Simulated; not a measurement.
## Field gradients at the nuclei in Mo₂C at a changed volume

The cell is an entry of the Crystallography Open Database (COD), relaxed with PBE at fixed cell and then changed (volume scaled by 1.02, ions relaxed).

Space group Pbcn (No. 60); a = 4.7664, b = 6.0649, c = 5.2445 Å.

| site | Wyckoff | site symmetry | x | y | z |
| --- | --- | --- | --- | --- | --- |
| Mo | 8d | 1 | 0.2467 | 0.1224 | 0.0798 |
| C | 4c | .2. | 0.0000 | 0.3767 | 0.2500 |

One atom of each set is listed.

Computed with an electronic-structure code: DFT, PBE, plane waves and PAW, scalar-relativistic, 420 eV cutoff, Γ-centred 9×7×9 k-points, Fermi–Dirac smearing 0.05 eV.

C_Q = eQV_zz/h, which is 24.18 MHz for Q = 1 b and V_zz = 10²¹ V/m²; η = (V_xx − V_yy)/V_zz.

97Mo: I = 5/2, Q = 255.0 mb. Quadrupole moments are those of Pyykkö's year-2017 table.

Q: Give the quadrupolar parameters of the distinct sites.

A: 

```tsv
site	atoms	first shell	V_zz (10²¹ V/m²)	η	C_Q (MHz)
Mo	8	3 C at 2.11–2.14 Å	-5.67	0.52	-35.0
C	4	6 Mo at 2.11–2.14 Å	-0.22	0.79	–
```

C has no stable isotope with a ground-state quadrupole moment in the table, so no C_Q is given.

The run finds no gap above 0.1 eV (a metal, or nearly one), so the gradients can move by 10 % or more with the k-mesh. Without spin–orbit coupling (the program notes it for Mo) the gradients can shift by some per cent, and by up to a factor of two, as the program warns.

The relaxation (3 steps) took 23 s of wall time (86 s of CPU time) and 1.3 GiB at its peak, on 4 threads of Intel Xeon 6975P-C (Granite Rapids) (x86_64; 16 cores open to the job, memory cap 8.0 GiB, no GPU), a shared host with a load of 0.1 a core.
